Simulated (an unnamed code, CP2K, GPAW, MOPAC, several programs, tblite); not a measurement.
What each method gives for InGa3P4 (ordering on zincblende)

An ordered 8-atom cell of InGa3P4 on the zincblende lattice (Amm2), relaxed with r2SCAN in the unnamed code, was computed with several methods. It is orthorhombic, Amm2 (No. 38); a = 3.933 Å, b = 7.878 Å, c = 11.152 Å in the conventional setting, 21.59 Å³ an atom. Around Ga lie 4 P at 2.38–2.41 Å; around Ga lie 4 P at 2.34–2.41 Å; around In lie 4 P at 2.49–2.51 Å; around P lie 4 Ga at 2.41 Å; around P lie 3 Ga at 2.38 Å and 1 In at 2.51 Å; around P lie 2 Ga at 2.34 Å and 2 In at 2.49 Å. Note: simulated data, non-magnetic, for a generated structure that need not be the stable one.

```cif
data_structure
_symmetry_space_group_name_H-M 'Amm2'
_symmetry_Int_Tables_number 38
_cell_length_a 3.9326
_cell_length_b 7.8777
_cell_length_c 11.1522
_cell_angle_alpha 90.000
_cell_angle_beta 90.000
_cell_angle_gamma 90.000
_cell_volume 345.49
loop_
_atom_site_label
_atom_site_type_symbol
_atom_site_symmetry_multiplicity
_atom_site_Wyckoff_symbol
_atom_site_fract_x
_atom_site_fract_y
_atom_site_fract_z
_atom_site_occupancy
Ga1 Ga 2 a 0.00000 0.50000 0.49966 1
Ga2 Ga 4 e 0.50000 0.74979 0.25011 1
In1 In 2 a 0.00000 0.50000 0.99934 1
P1 P 2 b 0.50000 0.50000 0.62507 1
P2 P 4 d 0.00000 0.23981 0.86985 1
P3 P 2 b 0.50000 0.50000 0.13599 1
```

Gaps and times are for a single point on this cell; volume and bulk modulus come from each method's own relaxation or energy curve at fixed shape, which is too stiff where a cell has free coordinates or axes. Times are rough, from shared hosts (Arm Neoverse V2), and each method has its own mesh and cell size. A double dagger marks a value from a curve with shape and coordinates held. PM7 (MOPAC) and PM6 (MOPAC): levels, charges or heat of formation failed a check of plausibility, so no values are given. PM6 (MOPAC), PM7 (MOPAC), GFN2-xTB (tblite) treat a cluster of cells at its zone centre, which samples few k points: where these miss a band edge, the gap comes out too large for that reason alone. Gaps from k meshes are read at a limited set of points (mesh, symmetry points, PBE's band edges), so each method's own least gap may be somewhat smaller. xTB and the PM methods were fitted mostly to molecules, and can miss a solid's gap by electronvolts. Minimal bases can be far off for gaps. GLLB-SC's gap includes the derivative discontinuity. d marks a direct gap, i an indirect one (no mark: not told apart), a dash a value that wasn't computed or didn't pass its checks.

```csv
method,kind,gap (eV),own volume (Å³/atom),bulk modulus (GPa),atoms computed,processor time
PM7 (MOPAC),semi-empirical,–,–,–,48,–
"light PBE (260 eV, its own mesh)",light plane-wave,1.07 d,–,–,8,4.2 s
GFN2-xTB (tblite),tight binding,2.16,–,–,48,–
PM6 (MOPAC),semi-empirical,–,–,–,48,–
PBE/SZV (CP2K),small basis,1.54 d,23.31‡,70‡,8,–
PBE,semilocal,1.06 d,22.23,71‡,8,33 s
r2SCAN,semilocal,1.48 d,21.59,82‡,8,55 s
GLLB-SC (GPAW),model potential,1.92,–,–,8,–
PBE/DZVP (CP2K),small basis,1.02 d,22.36‡,71‡,8,–
```

Against r2SCAN (1.48 eV) the nearest gap at the points sampled is that of PBE/SZV (CP2K) (+0.05 eV) and the farthest that of GFN2-xTB (tblite) (+0.68 eV). r2SCAN is only a yardstick of convenience: semilocal gaps usually lie below measured ones, which GLLB-SC and hybrids aim to mend.

Volumes against r2SCAN's: PBE +2.9 %.

Runs without a result: GFN1-xTB (tblite) (single point).

The runs are scalar-relativistic, without spin-orbit coupling.
